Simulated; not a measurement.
# MgBr2: from a first guess to the relaxed fluorite type

First guess:

```
CELL_PARAMETERS angstrom
0.00000 3.06394 3.06394
3.06394 0.00000 3.06394
3.06394 3.06394 0.00000
ATOMIC_POSITIONS crystal
Mg 0.00000 0.00000 0.00000
Br 0.25000 0.25000 0.25000
Br 0.75000 0.75000 0.75000
```

Level of theory: DFT, PBE, PAW with the program's default frozen-core files, scalar-relativistic.

Cell and atoms relax within the symmetry of the start on a 9×9×9 k mesh with 0.05 eV Fermi–Dirac smearing.

The start is built from a prototype, known or not as a phase of this compound; the cutoff is 420 eV.

(1) What is the pressure of the first guess?

(2) What does it relax to?

(3) How much energy does the relaxation release?

## Answers

(1) 26.7 GPa.

(2) a = 6.841 Å, b = 6.841 Å, c = 6.841 Å, α = 90.00°, β = 90.00°, γ = 90.00° (conventional cell), 26.68 Å³ per atom:
Space group Fm-3m (No. 225). a = 6.841 Å, b = 6.841 Å, c = 6.841 Å, α = 90.00°, β = 90.00°, γ = 90.00°
| atom | site | symmetry | x | y | z |
| --- | --- | --- | --- | --- | --- |
| Mg | 4a | m-3m | 0.0000 | 0.0000 | 0.0000 |
| Br | 8c | -43m | 0.2500 | 0.7500 | 0.7500 |

(3) 465 meV/atom.

The run behind this (3 atoms in its input) took 11 s on one thread (processor not recorded). The program was a development build.
